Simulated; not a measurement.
Kick test of a cell of CrSi6Mo2

The cell was found from a structure generator's guess, not taken from experiment.

Computed with DFT PBE, scalar-relativistic, plane waves, PAW. Plane waves to 420 eV, a k mesh through Γ of 10×10×10 on the computed 9-atom cell and Gaussian smearing (0.10 eV); no spin polarisation.

The cell below (9 atoms, space group Fmmm (No. 69)) is relaxed within its symmetry.

```xyz
9
Lattice="0.0000 3.8882 6.7357 2.2496 0.0000 6.7357 2.2496 3.8882 0.0000" Properties=species:S:1:pos:R:3 pbc="T T T"
Cr    0.0000    0.0000    0.0000
Si    2.2496    6.5020    8.9448
Si    2.2496    2.6040    6.7357
Si    2.2496    6.5020    4.5266
Si    2.2496    1.2745    8.9448
Si    2.2496    5.1725    6.7357
Si    2.2496    1.2745    4.5266
Mo    2.2496    3.8882    8.9721
Mo    2.2496    3.8882    4.4993
```

For the test it was strained at random (σ = 1.5 % a component), the atoms were moved at random (σ = 0.15 Å), and all was relaxed again on a coarse 6×6×6 mesh (in the run’s order of axes) with 0.20 eV smearing, with no symmetry imposed.

Trial moments died out on the coarse mesh, so the last step has no spin; another magnetic start might hold.

Task: What happens?

Result: It returns, within 1 meV/atom of the unmoved cell on that mesh and with the same symmetry when read at 0.1 Å. No instability shows in this cell; modes of other wave vectors, which need another repeat, aren't tested.

Wall times with 9 atoms in the input, where recorded: PBE single point (2 runs), 5.4 to 14 s each; PBE cell relaxation (2 runs), 78 s to 1.9 min each. They ran on 4 threads of Intel Xeon at 2.7 GHz. Launch command: `dft run input.yaml --threads 4 --pin off --max-ram 8192MiB --backend cpu --events-out ev --progress --plain --runs-dir out`. Each time covers all that its run computed. The hosts were shared, so the times are rough. The program was a development build.
